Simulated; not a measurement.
A relaxed cell of KTl3In3 is given with its symmetry left out. The cell was found from a structure generator's guess, not taken from experiment.

Level of theory: DFT PBE, scalar-relativistic, plane waves, PAW. Cutoff 420 eV, Γ-centred mesh, Gaussian smearing, no spin polarisation.

```
CELL_PARAMETERS angstrom
6.94758 0.00000 0.00000
-3.47379 6.01678 0.00000
0.00000 0.00000 6.03355
ATOMIC_POSITIONS crystal
K 0.00000 0.00000 0.50000
Tl 0.50000 0.00000 0.00000
Tl 0.00000 0.50000 0.00000
Tl 0.50000 0.50000 0.00000
In 0.50000 0.00000 0.50000
In 0.00000 0.50000 0.50000
In 0.50000 0.50000 0.50000
```

Energies over the elements count from the elements' standard structures at the same level, with no fitted energy shifts.

(1) What space group does it have?

(2) How far does it lie from the elements in energy?

(3) Is it a metal?

Results:

(1) P6/mmm (No. 191). Conventional cell: a = 6.948 Å, c = 6.034 Å. K is surrounded by 6 In at 3.47 Å; Tl has 2 In at 3.02 Å and 4 Tl at 3.47 Å; In has 2 Tl at 3.02 Å, 4 In at 3.47 Å and 2 K at 3.47 Å.

(2) +0.09 eV/atom. It can't be a ground state, since the elements alone are lower.

(3) Yes, bands cross the Fermi level on the 6×6×6 mesh.

The last run used a 6×6×6 mesh for its 7-atom cell and Gaussian smearing of 0.10 eV. These runs have no spin–orbit coupling, which can matter for Tl. Symmetry constrained the relaxation, so the result can be a saddle point. Another cell of the same search, in Pm, lies 129 meV/atom lower, so this cell isn't the stable form at this level.

Cost: 3 of the runs behind this (PBE cell relaxation; inputs of 7 atoms) needed 27 s to 8.5 min of wall time each, on one thread of Intel Xeon 6975P-C (Granite Rapids). Launch command: `dft run input.yaml --threads 1 --pin off --max-ram 2560MiB --backend cpu --events-out ev --progress --plain --runs-dir out`. The hosts were shared with other jobs. The program was a development build.
